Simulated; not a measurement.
Write the native input for the program that does the following.

| Item | Value |
| --- | --- |
| Task | relaxation of cell and atoms |
| Functional | revPBE |
| Potentials or basis | built-in PAW |
| Cutoff | 420 eV (not typed: the program's choice for these potentials) |
| k mesh | 7 × 7 × 10 |
| Occupations | fermi-dirac, width 0.05 eV |
| Spin | no spin polarisation |

The system is MgSe.

```
Mg Se
1.0
     4.49026    0.00000    0.00000
    -2.24513    3.88868    0.00000
     0.00000    0.00000    2.75881
Mg Se
1 1
Direct
  0.00000 0.00000 0.00000
  0.66667 0.33333 0.50000
```

The cell was built by a generator and needn't be a form met in nature.

One way to write it, as run:

input.yaml

```yaml
crystal:
  lattice:
    - [4.49025951, 0.0, 0.0]
    - [-2.24512975, 3.8886788, 0.0]
    - [0.0, 0.0, 2.7588116]
  atoms:
    - { symbol: Mg, position: [0.0, 0.0, 0.0] }
    - { symbol: Se, position: [0.66666667, 0.33333333, 0.5] }
hamiltonian:
  xc: revpbe
  pseudopotentials: { kind: paw }
kpoints:
  mp_grid: { grid: [7, 7, 10] }
scf:
  occupations: { method: fermi_dirac, width: 0.05 }
output:
  forces: true
  stress: true
  eigenvalues: true
relax:
  f_tol: 0.01
  max_steps: 40
  cell: { stress_tol: 0.05 }
```

Potentials or basis: built-in PAW.

Command:

```bash
$ dft run input.yaml --threads 2 --pin off --max-ram 5632MiB --backend cpu --events-out ev --progress --plain --runs-dir out
```

It gave:

The relaxed volume is 22.38 Å³/atom and the relaxed cell is a = 3.838 Å, b = 3.838 Å, c = 3.509 Å, α = 90.00°, β = 90.00°, γ = 120.00°. The space group after relaxing (to 0.05 Å) is P-6m2 (No. 187) and the energy gained by relaxing is 646.9 meV/atom. The ionic steps are 13. The pressure after relaxing is 0.0 GPa. The band gap on the k mesh is 0.81 eV, indirect (least direct gap 1.73 eV).

Caveat: odd divisions of the mesh miss points on the zone boundary, where band edges often lie, so the gap on the mesh can be too wide; the plane-wave basis is chosen anew once the cell has moved, so the energies of steps on either side of that aren't comparable; the PAW data sets come from PBE, with cores solved anew for the run's functional, which leaves a small shift of forces and pressure.

Run time: 29 s on 2 threads of Arm Neoverse V2, with other jobs on the host, peak memory 0.35 GiB.
